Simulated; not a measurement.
# RaS (rocksalt): other levels of theory at one geometry

One table from this session's results is given with a row withheld; the runs are named, their logs left out.

Program: an electronic-structure code. Level of theory: DFT at several levels, plane waves, PAW. These are calculated values, not measurements.

1 further run of the same task is left out (it didn't finish).

## The system as given

The structure is cubic, space group Fm-3m (No. 225). The conventional cell has a = 6.625 Å, b = 6.625 Å, c = 6.625 Å, α = 90.00°, β = 90.00°, γ = 90.00°. Ra (site symmetry m-3m) has 6 S at 3.31 Å as nearest neighbours. S (site symmetry m-3m) has 6 Ra at 3.31 Å as nearest neighbours.

As a file:

```
Ra S
1.0
     0.00000    3.31251    3.31251
     3.31251    0.00000    3.31251
     3.31251    3.31251    0.00000
Ra S
1 1
Cartesian
  3.3125 3.3125 3.3125
  0.0000 0.0000 0.0000
```

This cell comes from an earlier session at PBE: 36.347 Å³/atom at 0.02 GPa, on a 10×10×10 mesh, mesh gap 2.44 eV.

Levels to run: PBE+SOC; r²SCAN; PBEsol; LDA. Hardware: 2 threads of an x86-64 CPU, shared host.

Set-up of the first run:

The input, input.yaml:

```yaml
crystal:
  lattice:
    - [0.0, 3.3125149494, 3.3125149494]
    - [3.3125149494, 0.0, 3.3125149494]
    - [3.3125149494, 3.3125149494, 0.0]
  atoms:
    - { symbol: Ra, position: [0.5, 0.5, 0.5] }
    - { symbol: S, position: [0.0, 0.0, 0.0] }
basis:
  ecutwfc: 600
  ecutrho_ratio: 5
kpoints:
  mp_grid: { grid: [10, 10, 10] }
hamiltonian:
  xc: pbe
scf:
  occupations: { method: gaussian, width: 0.05 }
output:
  forces: true
  stress: true
  eigenvalues: true
  populations: true
  dos: { projected: true, de: 0.02 }
magnetization:
  noncollinear: true
  spin_orbit: true
```

Among the steps run: PBE+SOC; r²SCAN; PBEsol; LDA.

One of the session's tables, all rows but one given; the rest of the session is left out.

```
  level  gap on the mesh (eV)  pressure (GPa)
    PBE                  2.44             0.0
    LDA                     ?               ?
 PBEsol                  2.31            -1.7
PBE+SOC                  2.26            -0.1
 r²SCAN                  2.78            -0.1
```

**Question.** Estimate the row for LDA.

**Answer.** gap on the mesh (eV): 2.23; pressure (GPa): -2.8. In the column «gap on the mesh (eV)» it is the lowest.

The pressure runs from -2.8 GPa (LDA) to 0.0 GPa (PBE); a negative pressure means that level wants a smaller cell, a positive one a larger cell. The gap is widest with r²SCAN (2.78 eV) and narrowest with LDA (2.23 eV). Total energies of different levels have different zeros and can't be compared.

Wall time of the runs with 2 atoms in the input: LDA single point, 1.3 s; PBEsol single point, 1.4 s; r2SCAN single point, 3.3 s; PBE single point, 8 s; PBE single point with spin-orbit coupling, 8.8 s. They ran on 2 threads of Arm Neoverse V2. Launch command: `dft run input.yaml --threads 2 --pin off --max-ram 3072MiB --backend cpu --events-out ev --progress --plain --runs-dir out`. This isn't a like-for-like benchmark. The machines were shared, so the times are rough. The program was a development build.
